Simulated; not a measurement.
An input:

```yaml
crystal:
  lattice:
    - [2.5183417483, 0.0, 0.0]
    - [-1.2591708741, 2.1809479295, 0.0]
    - [0.0, 0.0, 4.079949958]
  atoms:
    - { symbol: Mn, position: [0.3333333333, 0.6666666667, 0.25], spin: 0.694 }
    - { symbol: Mn, position: [0.6666666667, 0.3333333333, 0.75], spin: -0.694 }
hamiltonian:
  xc: blyp
  pseudopotentials:
    kind: paw
    paw:
      Mn: "pseudopotentials/Mn.paw"
basis:
  ecutwfc: 420
  fft_grid_basis: typed
kpoints:
  mp_grid: { grid: [23, 23, 13], shift: [0, 0, 0] }
magnetization:
  spin_polarized: true
scf:
  occupations: { method: fermi_dirac, width: 0.05 }
```

Terminal output

```
Engine: dft, x86_64-unknown-linux-gnu
Pseudopotentials: kind: paw
Pseudopotential: Mn, paw, valence charge 15, recommended cutoff 420 eV (normal) 
Functional definition: BLYP
  parameter beta = 0.0042
  parameter a = 0.04918
  parameter b = 0.132
  parameter c = 0.2533
  parameter d = 0.349
  exchange = b88_x(beta = beta)
  correlation = lyp_c(a = a, b = b, c = c, d = d)
Crystal: 2 atoms, lattice volume = 22.409 Å³
Basis set: ecut = 420 eV, 415 PW (Γ), exchange–correlation on 36×36×60 points (8 copies of the dense FFT grid, shifted against one another)
Bands: 20, of which v1, the nominal top of the filled ones, is band 15 counted from 1 (14 counted from 0)
Symmetry: 12 space group operations
Space group: P-6m2 (ITA 187), of the structure as read, at distance tolerance 2.8e-5 Å
Magnetic group: BNS 194.267 (UNI 1497), of the structure as read, at distance tolerance 2.8e-5 Å
k-points: 392 of 6877 (time reversal used)
Non-local potential: Mn, projectors of the file, l = 0: 3, l = 1: 2, l = 2: 3, l = 3: 1
PAW form: soft (Blöchl's): semilocal exchange-correlation on the pseudo side does not see the compensation charge
PAW frozen core: Mn, regenerated for the run's functional, and the local potential with it (the file was generated under x = pbe(κ = 0.804, μ = 0.2195149727645171), c = pbe(β = 0.06672455060314922))
PAW one-centre angular grid: Mn, 590 points (default); XC on 64 Gauss nodes
Initial density: superposition of atomic densities (chi_scale 0.1, normalization cell)
Starting moments: Σ|m| = 1.388 μB on 2 of 2 sites
Starting magnetic order: antiferromagnet; an inversion exchanges its spin sublattices: spin-degenerate at every k-point
Initial wavefunctions: pseudopotential atomic-orbital guess
Functional: x = b88, c = lyp
SCF iter   1: F=—  HF=-7812.481642 eV  |F-HF|=—  |Δ(HF+E_count)|=         —  Δρ=9.09e-2 (↑9.09e-2 ↓9.09e-2)  dr2=3.35e0  dr2_m=6.25e-1  M=0.000 μB ∫|m|=0.302 μB  β_m=0.30  ethr=3.10e-3  ⟨swp⟩=3.6  Hψ=56330  notcnv=0
Mixer restart at iter 1: flushing history
SCF iter   2: F=—  HF=-7810.802764 eV  |F-HF|=—  |Δ(HF+E_count)|=    1.68e0  Δρ=3.91e-2 (↑3.91e-2 ↓3.91e-2)  dr2=4.87e-1  dr2_m=1.77e-1  M=0.000 μB ∫|m|=0.470 μB  β_m=0.39  ethr=3.10e-3  ⟨swp⟩=3.2  Hψ=34341  notcnv=0  defer=154
SCF iter   3: F=—  HF=-7811.317045 eV  |F-HF|=—  |Δ(HF+E_count)|=   5.14e-1  Δρ=8.94e-3 (↑8.94e-3 ↓8.94e-3)  dr2=1.95e-2  dr2_m=3.34e-3  M=-0.000 μB ∫|m|=0.695 μB  β_m=0.54  ethr=1.62e-3  ⟨swp⟩=2.0  Hψ=24284  notcnv=0  defer=154
SCF iter   4: F=—  HF=-7811.862536 eV  |F-HF|=—  |Δ(HF+E_count)|=   5.45e-1  Δρ=1.19e-2 (↑1.19e-2 ↓1.18e-2)  dr2=4.25e-2  dr2_m=1.40e-2  M=0.000 μB ∫|m|=0.863 μB  β_m=0.54  ethr=6.50e-5  ⟨swp⟩=2.9  Hψ=33668  notcnv=0  defer=134
SCF iter   5: F=—  HF=-7812.033690 eV  |F-HF|=—  |Δ(HF+E_count)|=   1.71e-1  Δρ=7.74e-3 (↑7.31e-3 ↓7.74e-3)  dr2=3.40e-3  dr2_m=1.06e-2  M=-0.000 μB ∫|m|=1.059 μB  β_m=0.77  ethr=6.50e-5  ⟨swp⟩=2.6  Hψ=29729  notcnv=0  defer=134
SCF iter   6: F=—  HF=-7812.052516 eV  |F-HF|=—  |Δ(HF+E_count)|=   1.88e-2  Δρ=7.72e-3 (↑7.72e-3 ↓5.36e-3)  dr2=2.96e-3  dr2_m=8.33e-3  M=0.002 μB ∫|m|=1.195 μB  β_m=0.88  ethr=1.13e-5  ⟨swp⟩=2.2  Hψ=27422  notcnv=0  defer=86
SCF iter   7: F=—  HF=-7812.059702 eV  |F-HF|=—  |Δ(HF+E_count)|=   7.19e-3  Δρ=1.46e-2 (↑3.75e-3 ↓1.46e-2)  dr2=8.72e-2  dr2_m=6.42e-3  M=-0.013 μB ∫|m|=1.290 μB  β_m=0.14  ethr=9.88e-6  ⟨swp⟩=2.8  Hψ=34152  notcnv=0  defer=77  recentre
SCF iter   8: F=—  HF=-7812.033848 eV  |F-HF|=—  |Δ(HF+E_count)|=   2.59e-2  Δρ=1.42e-3 (↑1.38e-3 ↓1.42e-3)  dr2=3.38e-4  dr2_m=2.94e-4  M=0.000 μB ∫|m|=1.244 μB  β_m=0.36  ethr=9.88e-6  ⟨swp⟩=2.4  Hψ=35555  notcnv=0  defer=52
SCF iter   9: F=—  HF=-7812.054122 eV  |F-HF|=—  |Δ(HF+E_count)|=   2.03e-2  Δρ=8.68e-4 (↑8.68e-4 ↓8.58e-4)  dr2=1.41e-5  dr2_m=1.44e-4  M=0.000 μB ∫|m|=1.465 μB  β_m=0.48  ethr=1.13e-6  ⟨swp⟩=2.7  Hψ=35081  notcnv=0  defer=51
SCF iter  10: F=—  HF=-7812.054965 eV  |F-HF|=—  |Δ(HF+E_count)|=   8.43e-4  Δρ=2.40e-4 (↑2.30e-4 ↓2.40e-4)  dr2=4.70e-6  dr2_m=8.96e-6  M=0.000 μB ∫|m|=1.419 μB  β_m=0.74  ethr=4.69e-8  ⟨swp⟩=2.8  Hψ=30710  notcnv=0  defer=51
SCF iter  11: F=—  HF=-7812.054974 eV  |F-HF|=—  |Δ(HF+E_count)|=   9.09e-6  Δρ=6.89e-5 (↑6.89e-5 ↓6.46e-5)  dr2=1.11e-6  dr2_m=4.43e-7  M=0.000 μB ∫|m|=1.424 μB  β_m=0.72  ethr=1.57e-8  ⟨swp⟩=2.0  Hψ=21572  notcnv=0  defer=51
SCF iter  12: F=—  HF=-7812.054974 eV  |F-HF|=—  |Δ(HF+E_count)|=   2.02e-7  Δρ=2.44e-5 (↑2.44e-5 ↓2.44e-5)  dr2=1.11e-7  dr2_m=8.72e-8  M=-0.000 μB ∫|m|=1.424 μB  β_m=0.71  ethr=3.71e-9  ⟨swp⟩=2.2  Hψ=23008  notcnv=0  defer=51
SCF iter  13: F=—  HF=-7812.054974 eV  |F-HF|=—  |Δ(HF+E_count)|=   1.53e-8  Δρ=1.46e-5 (↑1.21e-5 ↓1.46e-5)  dr2=2.47e-8  dr2_m=2.95e-8  M=0.000 μB ∫|m|=1.423 μB  β_m=0.86  ethr=3.70e-10  ⟨swp⟩=2.2  Hψ=21240  notcnv=0  defer=51
SCF iter  14: F=—  HF=-7812.054974 eV  |F-HF|=—  |Δ(HF+E_count)|=   3.31e-8  Δρ=6.95e-6 (↑5.50e-6 ↓6.95e-6)  dr2=5.16e-9  dr2_m=6.42e-9  M=-0.000 μB ∫|m|=1.423 μB  β_m=0.88  ethr=8.23e-11  ⟨swp⟩=2.0  Hψ=23701  notcnv=0  defer=51
SCF iter  15: F=-7812.054974 eV  HF=-7812.054974 eV  |F-HF|=3.25e-8  |Δ(HF+E_count)|=   3.77e-9  Δρ=6.04e-6 (↑4.60e-6 ↓6.04e-6)  dr2=3.40e-8  dr2_m=1.12e-10  M=0.000 μB ∫|m|=1.423 μB  ethr=1.72e-11  ⟨swp⟩=1.3  Hψ=45485  notcnv=0
SCF 1 converged in 15 iterations: F = -7812.054974 eV  dr2 = 3.40e-8
SCF converged after 15 iterations
Magnetization: 0.0000 μB (15.0000 up, 15.0000 down)
Absolute magnetization: 1.4230 μB (∫|ρ↑−ρ↓|, with the PAW one-centre terms)
Spin contamination: 0.3284 ħ² per cell (⟨S²⟩ above its minimum at these occupations)
Per-site moments (μB) at R_I (Å): [(0.6823698971034127, 1.0333526762866105), (-0.6823665804233591, 1.0333526762866105)]
Free energy (F): -7812.054974 eV
Harris-Foulkes:  -7812.054974 eV  (|F-HF|=3.25e-8)
Internal energy: -7812.035285 eV  (E = F + TS)
E sigma→0 (E₀):  -7812.045129 eV
Entropy (-TS):   -0.019689 eV (-9.844 meV/atom)
Fermi energy:    19.705779 eV
--- Per-component energies (eV) ---
  E_band       = -324.988172
  E_kinetic    = 616.505009
  E_local      = -3222.122249  (includes V_loc(G=0)·N_el)
  E_nonlocal   = 473.585344
  E_hartree    = 1342.143051
  E_xc         = -227.026042
  E_vxc        = -290.227710  (∫ρ·V_xc dr)
  E_paw        = -2613.410957  (= ΣΔE_a)
  E_vpaw       = -587.017610  (= ΣTr[D̂ρ^β])
  E_aug_tail   = -0.000018  (compensation charges beyond the density's cutoff)
  E_ewald      = -4181.734188
  E_core_change = 0.024765  (= ΣΔE_core)
  E_smearing   = -0.019689  (= −TS)
  E_closure    = 0.000000  (closes the sum)
  Σ components = -7812.054974   (vs F -7812.054974, Δ=0.00e0)
```

The run behind this (2 atoms in its input) took 15 s of wall time on 2 threads of Intel Xeon 6975P-C (Granite Rapids). The host was shared, so the time is rough. The program was a development build.
